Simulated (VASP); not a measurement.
Crystal: TaO2.

```
CELL_PARAMETERS angstrom
1.52804 0.88222 4.61985
-1.52804 0.88222 4.61985
0.00000 -1.76443 4.61985
ATOMIC_POSITIONS crystal
Ta 0.00000 0.00000 0.00000
O 0.25200 0.25200 0.25200
O 0.74800 0.74800 0.74800
```

The cell was built by a generator and needn't be a form met in nature.

Base run:

```yaml
Program: VASP 6.6.1
Functional: PBE
Potentials_or_basis: VASP PAW PBE potentials, release 64 (Ta_pv, O)
Cutoff: 520 eV
k_mesh: 7 × 7 × 7
Occupations: gaussian, width 0.05 eV
Spin: collinear spin, zero start
Starting_moments: "[0.0, 0.0, 0.0] μB"
Hubbard_terms: Ta d U = 2 eV
```

Its results: band gap on the k mesh none (metal or under the smearing width); pressure 2.3 GPa; net moment 0.00 μB per cell; largest force 0.250 eV/Å.

Problem. The run is repeated on the same cell with these changes: hubbard terms from Ta d U = 2 eV to Ta d U = 5 eV; further incar settings from ALGO = Normal; EDIFF = 1e-06; NBANDS = 22 to ALGO = Normal; EDIFF = 1e-06. What comes out?

Solution. Band gap on the k mesh none (metal or under the smearing width); pressure 7.7 GPa; net moment 0.00 μB per cell; largest force 0.062 eV/Å.

Timing: of two timed runs behind this (PBE+U single point; inputs of 3 atoms), the shorter needed 86 s of wall time and the longer 1.9 min, on one MPI rank of Intel Xeon 6975P-C (Granite Rapids). Launch command: `mpirun -np 1 vasp_std > vasp.out`. The hosts were shared with other jobs, which can slow a run.
